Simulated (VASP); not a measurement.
Input of a VASP 6.6.1 run:

INCAR

```
AGGAC = 0.0 ; ALGO = Normal
EDIFF = 1E-6 ; ENCUT = 400
GGA = MK ; ISIF = 2
ISMEAR = 0 ; ISYM = 0
LASPH = T ; LCHARG = F
LREAL = F ; LUSE_VDW = T
LWAVE = F ; NELM = 100
PARAM1 = 0.1234 ; PARAM2 = 1.0
PREC = Accurate ; SIGMA = 0.01
```

The input KPOINTS:

```
k-points
0
Gamma
  1 1 1
```

The input POSCAR:

```
HBr                                     
1.0
   11.7015812861      0.0000000000      0.0000000000
    0.0000000000     12.2015812861      0.0000000000
    0.0000000000      0.0000000000     12.7015812861
  Br              H             
     1     1
Selective dynamics
Direct
     0.5267829709000011    0.5187529815000005    0.4526995395999975   F   F   F
     0.4720358574442831    0.4887970829503596    0.5493823067504654   T   T   T
```

Potentials or basis: VASP PAW PBE potentials, release 64 (Br, H).

Run with:

```bash
$ cat potpaw_PBE.64/Br/POTCAR potpaw_PBE.64/H/POTCAR > POTCAR
$ mpirun -np 1 vasp_gam > vasp.out
```

(1) Predict the gap between the frontier levels.

(2) What does it give for the largest force?

## Answers

(1) 5.76 eV.

(2) 0.051 eV/Å.

Caveat: the PAW data sets were made with another functional, which shifts forces and pressure a little.

Time and hardware: the optB86b-vdW single point behind this (2 atoms in its input) took 10 min of wall time on one MPI rank of Intel Xeon 6975P-C (Granite Rapids). The host was shared with other jobs, which can slow a run.
